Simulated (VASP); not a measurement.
# AlAs (F-43m) in VASP: a series of runs

The runs below take AlAs through band structure, with HSE06, PBE0, PBEsol.

All numbers are computed with VASP 6.6.1; they aren't measurements. Logs are shortened: lines on timing, memory, paths and dates and some standing lists are left out, and cuts for length are marked.

## Step 1: The structure

Symmetry: F-43m, No. 216, cubic system. Conventional cell: a = 5.682 Å, b = 5.682 Å, c = 5.682 Å, α = 90.00°, β = 90.00°, γ = 90.00°. Al (site symmetry -43m) has 4 As at 2.46 Å as nearest neighbours. As (site symmetry -43m) is surrounded by 4 Al at 2.46 Å.

The cell was built by a generator and needn't be a form met in nature.

## Step 2: Band structure, HSE06

POSCAR

```
AlAs                                    
1.0
    0.0000000000      2.8408956351      2.8408956351
    2.8408956351      0.0000000000      2.8408956351
    2.8408956351      2.8408956351      0.0000000000
  Al              As            
     1     1
Direct
     0.0000000000000000    0.0000000000000000    0.0000000000000000
     0.2500000000000000    0.2500000000000000    0.2500000000000000
```

INCAR.step1

```
SYSTEM = AlAs
ALGO     = Normal         ! electronic algorithm
EDIFF    = 1E-5           ! SCF threshold, eV
ENCUT    = 520            ! plane-wave cutoff, eV
GGA      = PE             ! functional
ISIF     = 2              ! what is computed and relaxed
ISMEAR   = 0              ! smearing method
KPAR     = 2            
LASPH    = .TRUE.         ! aspherical terms in the spheres
LCHARG   = .FALSE.        ! write CHGCAR
LREAL    = .FALSE.        ! projectors in reciprocal space
LWAVE    = .TRUE.         ! write WAVECAR
NBANDS   = 11             ! bands
NELM     = 80             ! most SCF steps
PREC     = Accurate       ! precision mode
SIGMA    = 0.03           ! smearing width, eV
```

INCAR.step2

```
SYSTEM = AlAs
ALGO     = Normal         ! electronic algorithm
EDIFF    = 1E-6           ! SCF threshold, eV
ENCUT    = 520            ! plane-wave cutoff, eV
GGA      = PE             ! functional
HFSCREEN = 0.2            ! screening, 1/A
ISIF     = 2              ! what is computed and relaxed
ISMEAR   = 0              ! smearing method
ISTART   = 1            
KPAR     = 2            
LASPH    = .TRUE.         ! aspherical terms in the spheres
LCHARG   = .FALSE.        ! write CHGCAR
LHFCALC  = .TRUE.         ! exact exchange
LREAL    = .FALSE.        ! projectors in reciprocal space
LWAVE    = .FALSE.        ! write WAVECAR
NBANDS   = 11             ! bands
NELM     = 80             ! most SCF steps
PREC     = Accurate       ! precision mode
PRECFOCK = Fast         
SIGMA    = 0.03           ! smearing width, eV
```

KPOINTS

```
k-points
0
G
  6 6 6
  0 0 0
```

KPOINTS_OPT

```
explicit points
9
Reciprocal
 0.0000000000  0.0000000000  0.0000000000 1
 0.3750000000  0.3750000000  0.7500000000 1
 0.5000000000  0.5000000000  0.5000000000 1
 0.6250000000  0.2500000000  0.6250000000 1
 0.5000000000  0.2500000000  0.7500000000 1
 0.5000000000  0.0000000000  0.5000000000 1
 0.4000000000  0.0000000000  0.4000000000 1
 0.4250000000  0.0000000000  0.4250000000 1
 0.4500000000  0.0000000000  0.4500000000 1
```

Potentials or basis: VASP PAW PBE potentials, release 64 (Al, As).

On the command line:

```bash
> cat potpaw_PBE.64/Al/POTCAR potpaw_PBE.64/As/POTCAR > POTCAR
> cp INCAR.step1 INCAR
> mpirun -np 2 vasp_std > vasp.out
> cp INCAR.step2 INCAR
> mpirun -np 2 vasp_std > vasp.out
```

OUTCAR:

```text
SYSTEM = AlAs
   EDIFF = 1E-6
   ENCUT = 520
   GGA = PE
   HFSCREEN = 0.2
   ISIF = 2
   ISMEAR = 0
   ISTART = 1
   LASPH = .TRUE.
   LHFCALC = .TRUE.
   LREAL = .FALSE.
   NELM = 80
   PREC = Accurate
   PRECFOCK = Fast

 ion  position               nearest neighbor table
   1  0.000  0.000  0.000-   2 2.46   2 2.46   2 2.46   2 2.46
   2  0.250  0.250  0.250-   1 2.46   1 2.46   1 2.46   1 2.46

  LATTYP: Found a face centered cubic cell.
 ALAT       =     5.6817912702

  Lattice vectors:

 A1 = (   0.0000000000,   2.8408956351,   2.8408956351)
 A2 = (   2.8408956351,   0.0000000000,   2.8408956351)
 A3 = (   2.8408956351,   2.8408956351,   0.0000000000)

Analysis of symmetry for initial positions (statically):
=====================================================================
 Subroutine PRICEL returns:
 Original cell was already a primitive cell.

 Routine SETGRP: Setting up the symmetry group for a
 face centered cubic supercell.

 Subroutine GETGRP returns: Found 24 space group operations
 (whereof 24 operations were pure point group operations)
 out of a pool of 48 trial point group operations.

The static configuration has the point symmetry T_d .

Analysis of symmetry for dynamics (positions and initial velocities):
=====================================================================
 Subroutine PRICEL returns:
 Original cell was already a primitive cell.

 Routine SETGRP: Setting up the symmetry group for a
 face centered cubic supercell.

 Subroutine GETGRP returns: Found 24 space group operations
 (whereof 24 operations were pure point group operations)
 out of a pool of 48 trial point group operations.

The dynamic configuration has the point symmetry T_d .

 Subroutine INISYM returns: Found 24 space group operations
 (whereof 24 operations are pure point group operations),
 and found     1 'primitive' translations

----------------------------------------------------------------------------------------

                                     Primitive cell

  volume of cell :      45.8560

  direct lattice vectors                    reciprocal lattice vectors
     0.000000000  2.840895635  2.840895635    -0.176000834  0.176000834  0.176000834
     2.840895635  0.000000000  2.840895635     0.176000834 -0.176000834  0.176000834
     2.840895635  2.840895635  0.000000000     0.176000834  0.176000834 -0.176000834

  length of vectors
     4.017633136  4.017633136  4.017633136     0.304842386  0.304842386  0.304842386

  position of ions in fractional coordinates (direct lattice)
     0.000000000  0.000000000  0.000000000
     0.250000000  0.250000000  0.250000000

  ion indices of the primitive-cell ions
   primitive index   ion index
                 1           1
                 2           2

----------------------------------------------------------------------------------------

 KPOINTS: k-points

Automatic generation of k-mesh.
 Grid dimensions read from file:
 generate k-points for:    6    6    6

 Generating k-lattice:

  Cartesian coordinates                     Fractional coordinates (reciprocal lattice)
    -0.029333472  0.029333472  0.029333472     0.166666667  0.000000000  0.000000000
     0.029333472 -0.029333472  0.029333472     0.000000000  0.166666667  0.000000000
     0.029333472  0.029333472 -0.029333472     0.000000000  0.000000000  0.166666667

  Length of vectors
     0.050807064  0.050807064  0.050807064

  Shift w.r.t. Gamma in fractional coordinates (k-lattice)
     0.000000000  0.000000000  0.000000000

 Subroutine IBZKPT returns following result:
 ===========================================

 Found     16 irreducible k-points:

 Following reciprocal coordinates:
            Coordinates               Weight
  0.000000  0.000000  0.000000      1.000000
  0.166667  0.000000  0.000000      8.000000
  0.333333  0.000000  0.000000      8.000000
  0.500000  0.000000  0.000000      4.000000
  0.166667  0.166667  0.000000      6.000000
  0.333333  0.166667  0.000000     24.000000
[... 8 lines left out ...]
 -0.333333  0.333333  0.166667     24.000000
 -0.333333  0.500000  0.166667     12.000000
   k-points           NKPTS =     16   k-points in BZ     NKDIM =    216   number of bands    NBANDS=     11
   number of dos      NEDOS =    301   number of ions     NIONS =      2
   total plane-waves  NPLWV =  27000
   dimension x,y,z NGX =    30 NGY =   30 NGZ =   30
   dimension x,y,z NGXF=    60 NGYF=   60 NGZF=   60
   ions per type =               1   1
   NGX,Y,Z   is equivalent  to a cutoff of  12.41, 12.41, 12.41 a.u.
   NGXF,Y,Z  is equivalent  to a cutoff of  24.83, 24.83, 24.83 a.u.
 SYSTEM =  AlAs
   PREC   = accura    normal or accurate (medium, high low for compatibility)
   ISTART =      1    job   : 0-new  1-cont  2-samecut
   ICHARG =      0    charge: 1-file 2-atom 10-const
   ISPIN  =      1    spin polarized calculation?
   LNONCOLLINEAR =      F non collinear calculations
   LSORBIT =      F    spin-orbit coupling
   LASPH  =      T    aspherical Exc in radial PAW
   ENCUT  =  520.0 eV  38.22 Ry    6.18 a.u.   7.47  7.47  7.47*2*pi/ulx,y,z
   NELM   =     80;   NELMIN=  2; NELMDL=  0     # of ELM steps
   EDIFF  = 0.1E-05   stopping-criterion for ELM
   LREAL  =      F    real-space projection
   EDIFFG = 0.1E-04   stopping-criterion for IOM
   NSW    =      0    number of steps for IOM
   IBRION =     -1    ionic relax: 0-MD 1-quasi-New 2-CG
   NFREE  =      0    steps in history (QN), initial steepest desc. (CG)
   ISIF   =      2    stress and relaxation
   ISYM   =      3    0-nonsym 1-usesym 2-fastsym
   POTIM  = 0.5000    time-step for ionic-motion
   TEBEG  =    0.0;   TEEND  =   0.0 temperature during run
   PSTRESS=    0.0 pullay stress
   NELECT =       8.0000    total number of electrons
   NUPDOWN=      -1.0000    fix difference up-down
   EMIN   =  10.00;   EMAX   =-10.00  energy-range for DOS
   EFERMI =   0.00;   METHOD = LEGACY
   ISMEAR =     0;   SIGMA  =   0.03  broadening in eV -4-tet -1-fermi 0-gaus
   EFERMI_NEDOS =   21; number of points for ismear=-14 and -15
   IALGO  =     38    algorithm
   IMIX   =      1    mixing-type and parameters
     AMIX     =   0.40;   BMIX     =  1.00
     AMIX_MAG =   1.60;   BMIX_MAG =  1.00
  volume/ion in A,a.u.               =      22.93       154.73
  Fermi-wavevector in a.u.,A,eV,Ry     =   0.914758  1.728642 11.385113  0.836782
  Thomas-Fermi vector in A             =   2.039422
   LORBIT       =      0    0 simple, 1 ext, 2 COOP (PROOUT), +10 PAW based schemes
   GGA     = PE    functional components
   LHFCALC =     T    Hartree Fock is set to
   PRECFOCK=fast      Normal, Fast or Accurate (Low or Medium for compatibility)
   ENCUT4O =  -1.0   cutoff for four orbital integrals eV
   NKREDX  =     1    reduce k-point grid by
   NKREDY  =     1    reduce k-point grid by
   NKREDZ  =     1    reduce k-point grid by
   AEXX    =    0.2500 exact exchange contribution
   HFSCREEN=    0.2000 screening length (either q_TF or 0.3 A-1)
   HFSCREENC=   0.2000 screening length for correlation (either q_TF or 0.3 A-1)
   ENCUTFOCK=  -1.0 apply spherical cutoff to Coloumb kernel
   IVDW    =     0    specifies the selected vdW correction
   LEPSILON=     F    determine dielectric tensor
   LRPA    =     F    only Hartree local field effects (RPA)
 non-spin polarized calculation
 Gauss-broadening in eV      SIGMA  =   0.03
  energy-cutoff  :      520.00
  volume of cell :       45.86
 maximum number of plane-waves:      1258
 NGX is ok and might be reduce to    30
  NGX = 18; NGY = 18; NGZ = 18

 number of electron       7.9999999 magnetization

 Free energy of the ion-electron system (eV)
  ---------------------------------------------------
  ext. energy  EPLUGINS =         0.00000000
  ---------------------------------------------------
  free energy    TOTEN  =       -10.99469064 eV

  energy without entropy =      -10.99469064  energy(sigma->0) =      -10.99469064

 E-fermi :   3.5269     XC(G=0):  -7.5056

 val. band max:        3.3276549713   @ k =   0.0000   0.0000   0.0000
 cond. band min:       5.4503616453   @ k =   0.5000   0.5000   0.0000
 fundamental gap:      2.1227066741
 Fermi energy:         3.5269302980

 k-point     1 :       0.0000    0.0000    0.0000
  band No.  band energies     occupation
      1      -9.6948      2.00000
      2       3.3277      2.00000
      3       3.3277      2.00000
      4       3.3277      2.00000
      5       6.1785      0.00000
      6       8.4727      0.00000
      7       8.4727      0.00000
      8       8.4727      0.00000
      9      13.1673      0.00000
     10      13.4111      0.00000
     11      13.4111      0.00000

 k-point     2 :       0.1667    0.0000    0.0000
  band No.  band energies     occupation
      1      -9.3986      2.00000
      2       1.1237      2.00000
      3       3.0484      2.00000
      4       3.0484      2.00000
      5       6.9513      0.00000
      6       8.9376      0.00000
      7       8.9376      0.00000
      8       9.3980      0.00000
      9      12.5736      0.00000
     10      12.5736      0.00000
     11      14.0737      0.00000

 k-point     3 :       0.3333    0.0000    0.0000
  band No.  band energies     occupation
      1      -8.6466      2.00000
      2      -1.5404      2.00000
      3       2.6121      2.00000
      4       2.6121      2.00000
      5       6.4599      0.00000
      6       9.0795      0.00000
      7       9.0795      0.00000
      8      11.8148      0.00000
      9      13.4407      0.00000
     10      13.4407      0.00000
     11      13.7008      0.00000
[... 155 lines left out ...]
 k-point    15 :      -0.3333    0.3333    0.1667
  band No.  band energies     occupation
      1      -7.6580      2.00000
      2      -2.2658      2.00000
      3      -0.0743      2.00000
      4       1.1666      2.00000
      5       8.0560      0.00000
      6       8.7818      0.00000
      7      11.0229      0.00000
      8      11.7383      0.00000
      9      12.7758      0.00000
     10      16.0209      0.00000
     11      17.3185      0.00000

 k-point    16 :      -0.3333    0.5000    0.1667
  band No.  band energies     occupation
      1      -7.4775      2.00000
      2      -2.3530      2.00000
      3       0.1735      2.00000
      4       0.4581      2.00000
      5       7.2553      0.00000
      6       8.2543      0.00000
      7      11.4901      0.00000
      8      12.1798      0.00000
      9      15.1549      0.00000
     10      16.8455      0.00000
     11      17.1563      0.00000

------------------------ aborting loop because EDIFF is reached ----------------------------------------

  FORCE on cell =-STRESS in cart. coord.  units (eV):
  Direction    XX          YY          ZZ          XY          YZ          ZX
  --------------------------------------------------------------------------------------
  -------------------------------------------------------------------------------------
  Total       -0.0603031     -0.0603031     -0.0603031      0.0000000     -0.0000000      0.0000000
  in kB       -2.1069515     -2.1069515     -2.1069515      0.0000000     -0.0000000      0.0000000
  external PRESSURE =      -2.1069515 kB  Pullay stress =       0.0000000 kB

 VOLUME and BASIS-vectors are now :
 -----------------------------------------------------------------------------
  energy-cutoff  :      520.00
  volume of cell :       45.86
      direct lattice vectors                 reciprocal lattice vectors
     0.000000000  2.840895635  2.840895635    -0.176000834  0.176000834  0.176000834
     2.840895635  0.000000000  2.840895635     0.176000834 -0.176000834  0.176000834
     2.840895635  2.840895635  0.000000000     0.176000834  0.176000834 -0.176000834

 POSITION                                       TOTAL-FORCE (eV/Angst)
 -----------------------------------------------------------------------------------
      0.00000      0.00000      0.00000         0.000000      0.000000      0.000000
      1.42045      1.42045      1.42045        -0.000000     -0.000000     -0.000000
 -----------------------------------------------------------------------------------
    total drift:                               -0.000000     -0.000000     -0.000000

  FREE ENERGIE OF THE ION-ELECTRON SYSTEM (eV)
  ---------------------------------------------------
  free  energy   TOTEN  =       -10.9946906387 eV

  energy  without entropy=      -10.9946906387  energy(sigma->0) =      -10.99469064
```

Run time: 6 min. Hardware: 2 MPI ranks of Intel Xeon Platinum 8488C (Sapphire Rapids), shared host; peak memory 0.3 GiB.

Results:

```
Free energy             : -10.9947 eV
Pressure                : -0.2 GPa
Band gap on the k mesh  : 2.12 eV, indirect (least direct gap 2.85 eV)
Band gap along the path : 2.12 eV, indirect (least direct gap 2.85 eV)
```

Caveat: the PAW data sets were made with another functional, which shifts forces and pressure a little.

## Step 3: Band structure, PBE0

POSCAR is that of step 2.

INCAR.step1 is that of step 2.

Edit INCAR.step2 of step 2 so:

```diff
@@ -1,2 +1,3 @@
 SYSTEM = AlAs
+AEXX     = 0.25           ! exact-exchange fraction
 ALGO     = Normal         ! electronic algorithm
@@ -5,3 +6,3 @@
 GGA      = PE             ! functional
-HFSCREEN = 0.2            ! screening, 1/A
+HFRCUT   = -1           
 ISIF     = 2              ! what is computed and relaxed
```

KPOINTS is that of step 2.

KPOINTS_OPT is that of step 2.

Potentials or basis: VASP PAW PBE potentials, release 64 (Al, As).

On the command line:

```bash
> cat potpaw_PBE.64/Al/POTCAR potpaw_PBE.64/As/POTCAR > POTCAR
> cp INCAR.step1 INCAR
> mpirun -np 2 vasp_std > vasp.out
> cp INCAR.step2 INCAR
> mpirun -np 2 vasp_std > vasp.out
```

OUTCAR:

```text
SYSTEM = AlAs
   AEXX = 0.25
   EDIFF = 1E-6
   ENCUT = 520
   GGA = PE
   ISIF = 2
   ISMEAR = 0
   ISTART = 1
   LASPH = .TRUE.
   LHFCALC = .TRUE.
   LREAL = .FALSE.
   NELM = 80
   PREC = Accurate
   PRECFOCK = Fast

 ion  position               nearest neighbor table
   1  0.000  0.000  0.000-   2 2.46   2 2.46   2 2.46   2 2.46
   2  0.250  0.250  0.250-   1 2.46   1 2.46   1 2.46   1 2.46

  LATTYP: Found a face centered cubic cell.
 ALAT       =     5.6817912702

  Lattice vectors:

 A1 = (   0.0000000000,   2.8408956351,   2.8408956351)
 A2 = (   2.8408956351,   0.0000000000,   2.8408956351)
 A3 = (   2.8408956351,   2.8408956351,   0.0000000000)

Analysis of symmetry for initial positions (statically):
=====================================================================
 Subroutine PRICEL returns:
 Original cell was already a primitive cell.

 Routine SETGRP: Setting up the symmetry group for a
 face centered cubic supercell.

 Subroutine GETGRP returns: Found 24 space group operations
 (whereof 24 operations were pure point group operations)
 out of a pool of 48 trial point group operations.

[... 172 lines left out ...]
      1     -10.1130      2.00000
      2       2.9997      2.00000
      3       2.9997      2.00000
      4       2.9997      2.00000
      5       6.4764      0.00000
      6       8.8196      0.00000
      7       8.8196      0.00000
      8       8.8196      0.00000
      9      13.5150      0.00000
     10      13.7846      0.00000
     11      13.7846      0.00000
[... 197 lines left out ...]
 k-point    16 :      -0.3333    0.5000    0.1667
  band No.  band energies     occupation
      1      -7.8861      2.00000
      2      -2.7620      2.00000
      3      -0.2088      2.00000
      4       0.0803      2.00000
      5       7.5904      0.00000
      6       8.6019      0.00000
      7      11.8626      0.00000
      8      12.5554      0.00000
      9      15.5362      0.00000
     10      17.2360      0.00000
     11      17.5343      0.00000

------------------------ aborting loop because EDIFF is reached ----------------------------------------

  FORCE on cell =-STRESS in cart. coord.  units (eV):
  Direction    XX          YY          ZZ          XY          YZ          ZX
  --------------------------------------------------------------------------------------
  -------------------------------------------------------------------------------------
  Total       -0.0858423     -0.0858423     -0.0858423      0.0000000     -0.0000000      0.0000000
  in kB       -2.9992728     -2.9992728     -2.9992728      0.0000000     -0.0000000      0.0000000
  external PRESSURE =      -2.9992728 kB  Pullay stress =       0.0000000 kB

 VOLUME and BASIS-vectors are now :
 -----------------------------------------------------------------------------
  energy-cutoff  :      520.00
  volume of cell :       45.86
      direct lattice vectors                 reciprocal lattice vectors
     0.000000000  2.840895635  2.840895635    -0.176000834  0.176000834  0.176000834
     2.840895635  0.000000000  2.840895635     0.176000834 -0.176000834  0.176000834
     2.840895635  2.840895635  0.000000000     0.176000834  0.176000834 -0.176000834

 POSITION                                       TOTAL-FORCE (eV/Angst)
 -----------------------------------------------------------------------------------
      0.00000      0.00000      0.00000         0.000000      0.000000      0.000000
      1.42045      1.42045      1.42045        -0.000000     -0.000000     -0.000000
 -----------------------------------------------------------------------------------
    total drift:                               -0.000000     -0.000000     -0.000000

  FREE ENERGIE OF THE ION-ELECTRON SYSTEM (eV)
  ---------------------------------------------------
  free  energy   TOTEN  =       -11.8387314656 eV

  energy  without entropy=      -11.8387314656  energy(sigma->0) =      -11.83873147
```

OUTCAR.step1:

```text
SYSTEM = AlAs
   EDIFF = 1E-5
   ENCUT = 520
   GGA = PE
   ISIF = 2
   ISMEAR = 0
[... 437 lines left out ...]
      0.00000      0.00000      0.00000         0.000000     -0.000000     -0.000000
      1.42045      1.42045      1.42045        -0.000000      0.000000      0.000000
 -----------------------------------------------------------------------------------
    total drift:                               -0.000000     -0.000000     -0.000000

  FREE ENERGIE OF THE ION-ELECTRON SYSTEM (eV)
  ---------------------------------------------------
  free  energy   TOTEN  =        -9.3703702822 eV

  energy  without entropy=       -9.3703702822  energy(sigma->0) =       -9.37037028
```

It took 5.7 min on 2 MPI ranks of Intel Xeon Platinum 8488C (Sapphire Rapids), shared host; peak memory 0.2 GiB.

What came out:

```
Free energy             : -11.8387 eV
Pressure                : -0.3 GPa
Band gap on the k mesh  : 2.76 eV, indirect (least direct gap 3.48 eV)
Band gap along the path : 2.76 eV, indirect (least direct gap 3.48 eV)
```

Caveat: the PAW data sets were made with another functional, which shifts forces and pressure a little.

(Part 1 of 2 ends here.)
